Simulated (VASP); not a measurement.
Input of a VASP 6.6.1 run:

The input INCAR:

```
  PREC = Accurate
  ENCUT = 520
  EDIFF = 1E-6
  ISMEAR = 0
  SIGMA = 0.05
  LREAL = F
  LASPH = T
  NELM = 80
  ALGO = Normal
  ISIF = 2
  LWAVE = F
  LCHARG = F
  METAGGA = R2SCAN
  LMIXTAU = T
  NBANDS = 15
```

The input KPOINTS:

```
regular mesh
0
Gamma
  8 8 8
```

File POSCAR:

```
SrTe
1.0
    4.0774882049      0.0000000000      0.0000000000
    0.0000000000      4.0774882049      0.0000000000
    0.0000000000      0.0000000000      4.0774882049
Sr Te
1 1
Direct
    0.0000000000      0.0000000000      0.0000000000
    0.5000000000      0.5000000000      0.5000000000
```

Potentials or basis: VASP PAW PBE potentials, release 64 (Sr_sv, Te).

Launch:

```sh
$ cat potpaw_PBE.64/Sr_sv/POTCAR potpaw_PBE.64/Te/POTCAR > POTCAR
$ mpirun -np 1 vasp_std > vasp.out
```

Question: What does it give for the pressure?

Answer: 0.2 GPa.

Question: Predict the band gap on the k mesh.

Answer: 0.90 eV, direct.

Caveat: the PAW data sets were made with another functional, which shifts forces and pressure a little; spin-orbit coupling is left out, which moves the levels of the heavy elements. A k mesh can miss the band edges.

Run time: the r2SCAN single point behind this (2 atoms in its input) took 77 s (wall time) on one MPI rank of Intel Xeon 6975P-C (Granite Rapids). The host was shared with other jobs.
